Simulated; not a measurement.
An input:

```yaml
crystal:
  lattice:
    - [5.2332683571, 0.0, 0.0]
    - [-2.6166341786, 4.5321433421, 0.0]
    - [0.0, 0.0, 8.6242363093]
  atoms:
    - { symbol: Rb, position: [0.3333333333, 0.6666666667, 0.25] }
    - { symbol: Rb, position: [0.6666666667, 0.3333333333, 0.75] }
hamiltonian:
  xc: pbe
  pseudopotentials:
    kind: paw
    paw:
      Rb: "pseudopotentials/Rb.paw"
basis:
  ecutwfc: 420
  fft_grid_basis: typed
kpoints:
  mp_grid: { grid: [12, 12, 7], shift: [0, 0, 0] }
magnetization:
  spin_polarized: false
scf:
  occupations: { method: fermi_dirac, width: 0.1 }
output:
  stress: true
```

Terminal output

```
Engine: dft, x86_64-unknown-linux-gnu
Pseudopotentials: kind: paw
Pseudopotential: Rb, paw, valence charge 9, recommended cutoff 420 eV (normal) 
Functional definition: PBE
  parameter kappa = 0.804
  parameter beta = 0.06672455060314922
  exchange = pbe_x(kappa = kappa, mu = beta*pi^2/3)
  correlation = pbe_c(beta = beta)
Crystal: 2 atoms, lattice volume = 204.549 Å³
Basis set: ecut = 420 eV, 4007 PW (Γ)
Bands: 13, of which v1, the nominal top of the filled ones, is band 9 counted from 1 (8 counted from 0)
Symmetry: 24 space group operations
Space group: P63/mmc (ITA 194), of the structure as read, at distance tolerance 5.9e-5 Å
k-points: 76 of 1008
Non-local potential: Rb, projectors of the file, l = 0: 3, l = 1: 2, l = 2: 2
PAW form: soft (Blöchl's): semilocal exchange-correlation on the pseudo side does not see the compensation charge
PAW one-centre angular grid: Rb, 110 points (default); XC on 64 Gauss nodes
Initial density: superposition of atomic densities (neutral atoms: chi_scale 0, normalization atom), corrected by the library's trained network
Initial wavefunctions: pseudopotential atomic-orbital guess
Functional: x = pbe(κ = 0.804, μ = 0.2195149727645171), c = pbe(β = 0.06672455060314922)
SCF iter   1: F=—  HF=-6534.712414 eV  |F-HF|=—  |Δ(HF+E_count)|=         —  Δρ=2.57e-4  dr2=3.89e-4  ethr=1.77e-3  ⟨swp⟩=7.4  Hψ=6487  notcnv=0
SCF iter   2: F=—  HF=-6534.713323 eV  |F-HF|=—  |Δ(HF+E_count)|=   9.08e-4  Δρ=1.71e-4  dr2=1.83e-4  ethr=2.16e-6  ⟨swp⟩=3.2  Hψ=2778  notcnv=0
SCF iter   3: F=—  HF=-6534.713377 eV  |F-HF|=—  |Δ(HF+E_count)|=   5.40e-5  Δρ=1.11e-4  dr2=5.64e-5  ethr=1.01e-6  ⟨swp⟩=1.8  Hψ=1068  notcnv=0
SCF iter   4: F=—  HF=-6534.713437 eV  |F-HF|=—  |Δ(HF+E_count)|=   6.00e-5  Δρ=8.70e-5  dr2=1.20e-5  ethr=3.13e-7  ⟨swp⟩=1.8  Hψ=1068  notcnv=0
SCF iter   5: F=—  HF=-6534.713438 eV  |F-HF|=—  |Δ(HF+E_count)|=   1.70e-6  Δρ=2.65e-5  dr2=1.46e-6  ethr=6.65e-8  ⟨swp⟩=1.8  Hψ=1074  notcnv=0
SCF iter   6: F=—  HF=-6534.713438 eV  |F-HF|=—  |Δ(HF+E_count)|=   1.51e-7  Δρ=7.68e-6  dr2=1.62e-7  ethr=8.11e-9  ⟨swp⟩=2.0  Hψ=1164  notcnv=0
SCF iter   7: F=-6534.713438 eV  HF=-6534.713438 eV  |F-HF|=2.78e-9  |Δ(HF+E_count)|=   1.43e-8  Δρ=1.33e-6  dr2=5.65e-9  ethr=5.56e-10  ⟨swp⟩=4.7  Hψ=3740  notcnv=0
SCF 1 converged in 7 iterations: F = -6534.713438 eV  dr2 = 5.65e-9
SCF converged after 7 iterations
Free energy (F): -6534.713438 eV
Harris-Foulkes:  -6534.713438 eV  (|F-HF|=2.78e-9)
Internal energy: -6534.651369 eV  (E = F + TS)
E sigma→0 (E₀):  -6534.682404 eV
Entropy (-TS):   -0.062070 eV (-31.035 meV/atom)
Fermi energy:    1.478619 eV
--- Per-component energies (eV) ---
  E_band       = -246.955988
  E_kinetic    = 381.051321
  E_local      = -1465.116338  (includes V_loc(G=0)·N_el)
  E_nonlocal   = 346.971440
  E_hartree    = 416.965433
  E_xc         = -258.182615
  E_vxc        = -269.879753  (∫ρ·V_xc dr)
  E_paw        = -5236.007349  (= ΣΔE_a)
  E_vpaw       = -73.915017  (= ΣTr[D̂ρ^β])
  E_aug_tail   = -0.000002  (compensation charges beyond the density's cutoff)
  E_ewald      = -720.333260
  E_smearing   = -0.062070  (= −TS)
  E_closure    = 0.000000  (closes the sum)
  Σ components = -6534.713438   (vs F -6534.713438, Δ=0.00e0)
--- Stress (GPa, compression-positive) ---
       -0.229981      -0.000000       0.000000
       -0.000000      -0.229981       0.000000
        0.000000       0.000000      -0.267103
  P = ⅓ Tr σ = -0.2424 GPa (-2.424 kbar)
```

Cost: the PBE equation of state behind this (2 atoms in its input) needed 14 s (wall time) on one thread (processor not recorded). The program was a development build.
